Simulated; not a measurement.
## CsLuS2: input and output

Input file of the program:

```yaml
crystal:
  lattice:
    - [1.990802, 3.448163, 0.0]
    - [-1.990802, 3.448163, 0.0]
    - [0.0, -2.298776, 7.594749]
  atoms:
    - { symbol: Lu, position: [0.5, 0.5, 0.5] }
    - { symbol: S, position: [0.2303, 0.2303, 0.6909] }
    - { symbol: S, position: [0.7697, 0.7697, 0.3091] }
    - { symbol: Cs, position: [0.0, 0.0, 0.0] }
  symmetry: { tolerance: 0.0003 }
kpoints:
  mp_grid: { grid: [8, 8, 8], shift: [0, 0, 0] }
  band_path:
    path:
      - [0.0, 0.0, 0.0]
      - [0.0, 0.0, 0.5]
      - [0.31806415, -0.31806415, 0.5]
      - [0.31806415, -0.3638717, 0.18193585]
      - [0.5, 0.0, 0.0]
      - [0.0, 0.0, 0.0]
      - [0.34096793, -0.34096793, 0.0]
      - [0.31806415, -0.34096793, 0.34096793]
      - [0.0, -0.5, 0.5]
      - [0.0, 0.0, 0.0]
    npoints: 6
magnetization:
  spin_polarized: false
scf:
  occupations: { method: fermi_dirac }
  lower_state_search: "off"
  max_iter: 200
hamiltonian:
  pseudopotentials: { kind: paw }
  xc: pbe
basis:
  ecutwfc: 420
  fft_grid_basis: typed
output:
  forces: true
  stress: true
  eigenvalues: true
  bader: true
  populations: true
  elf: true
  write_potential: true
  volumetric_format: npy
  dos:
    e_range: [-12, 8]
    de: 0.05
    projected: { site_lists: { Cs: [Cs], Lu: [Lu], S: [S] } }
checkpoint:
  read: saved_state
```

The saved state is an earlier solution for the same cell, perhaps on another mesh. 

Parts of the output:

```
Warning: crystal.lattice misses the space group found at crystal.symmetry.tolerance 3.0e-4 in a digit that the deck types, which is why this is a warning: making the lattice exact moves one of its numbers by a whole unit of that number's last typed decimal, or more. The operation that it misses by the most changes a squared length by the fraction 3.63e-6.
Lu: projections on atomic orbitals take those of the free atom [Kr 4d10] 4f14 5s2 5p6 5d1 6s2, of charge +0.00 (hamiltonian.pseudopotentials.projection_atoms); the dataset's partial waves leave at most 5.1e-5 of an orbital's norm unspanned inside its sphere
Pseudopotentials: kind: paw
Pseudopotential: Lu, paw, valence charge 25, recommended cutoff 420 eV (normal), Lu.paw
Pseudopotential: S, paw, valence charge 6, recommended cutoff 420 eV (normal), S.paw
Pseudopotential: Cs, paw, valence charge 9, recommended cutoff 420 eV (normal), Cs.paw
Functional definition: PBE
  exchange = pbe_x(kappa = kappa, mu = beta*pi^2/3)
  correlation = pbe_c(beta = beta)
Crystal: 4 atoms, lattice volume = 104.270 Å³
Basis set: ecut = 420 eV, 2035 PW (Γ), exchange–correlation on 54×54×108 points (8 copies of the dense FFT grid, shifted against one another)
Bands: 28, of which v1, the nominal top of the filled ones, is band 23 counted from 1 (22 counted from 0)
Symmetry: 12 space group operations
Space group: R-3m (ITA 166), of the structure as read, at distance tolerance 1.4e-3 Å
k-points: 65 of 512
Initial density: read from a saved state, or passed on in memory by an earlier SCF of this step, an earlier step, the calling program or the single point that the run made first
Functional: x = pbe(κ = 0.804, μ = 0.2195), c = pbe(β = 0.0667)
Free energy (F): -22214.3320 eV
Harris-Foulkes:  -22214.3320 eV  (|F-HF|=2.74e-9)
Internal energy: -22214.3320 eV  (E = F + TS)
E sigma→0 (E₀):  -22214.3320 eV
Entropy (-TS):    0.0000 eV (-0.002 meV/atom)
Fermi energy:    9.2030 eV
--- Forces (eV/Å), atoms counted from 1 ---
  atom   1  Lu     0.0000     0.0000     0.0000
  atom   2  S      0.0000     0.0000    -0.5313
  atom   3  S      0.0000     0.0000     0.5313
  atom   4  Cs     0.0000     0.0000     0.0000
--- Stress (GPa, compression-positive) ---
        2.4937       0.0000       0.0000
        0.0000       2.4937       0.0000
        0.0000       0.0000       5.9089
  P = ⅓ Tr σ = 3.6321 GPa (36.321 kbar)
--- Löwdin populations: 4 sites ---
  site symbol       q [e]
     0     Lu     24.3809
     1      S      6.6244
     2      S      6.6244
     3     Cs      8.1898
  spilling = 0.0039 (of n_electrons = 46.0000)
--- Bader charges: 4 sites ---
  site symbol  charge [e]  shift [e]
     0     Lu      1.9184     0.0003
     1      S     -1.3333     0.0001
     2      S     -1.3333     0.0001
     3     Cs      0.7482     0.0000
```

Origin: a known structure type with other elements, at an estimated volume, so it need not be a known compound.

Cost: the run behind this (4 atoms in its input) needed 29 s of wall time on one thread (processor not recorded). The program was a development build.
